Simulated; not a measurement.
**Structure optimisation: tin, omega (AlB2-type)**

The calculation used DFT, LDA (PW92), plane waves (420 eV) with PAW, scalar-relativistic. The PAW files were generated under PBE, with cores re-solved for the functional.

k-point mesh 7×7×10, Fermi-Dirac smearing 0.1 eV, no spin polarisation. Cell and atoms relax.

Starting structure:

```
Sn
1.0
     5.41098    0.00000    0.00000
    -2.70549    4.68605    0.00000
     0.00000    0.00000    3.31693
Sn
3
Direct
  0.00000 0.00000 0.00000
  0.33333 0.66667 0.50000
  0.66667 0.33333 0.50000
```

Question: The pressure at the start is -4.2 GPa. By how much does the volume change?

Answer: From 28.03 to 25.66 Å³ per atom, -8.5 %. The final cell has a = 5.266 Å, c = 3.206 Å (c/a = 0.609).

Question: How much energy does the relaxation gain?

Answer: 33.8 meV per atom.

Path of the relaxation (the plane waves are chosen anew near the end, which can shift the energy a little):

| step | E − E(final) (meV/atom) | V (Å³/atom) | P (GPa) | max force (eV/Å) |
| --- | --- | --- | --- | --- |
| 0 | 33.80 | 28.035 | -4.18 | 0.000 |
| 1 | 1.32 | 25.172 | 1.18 | 0.000 |
| 2 | -0.29 | 25.749 | -0.20 | 0.000 |
| 3 | -0.36 | 25.664 | -0.01 | 0.000 |
| 4 | 0.00 | 25.664 | -0.01 | 0.000 |

Time and hardware: the run behind this (3 atoms in its input) took 9.7 s (wall time) on 2 threads of Arm Neoverse V2. The host was shared with other jobs. The program was a development build.
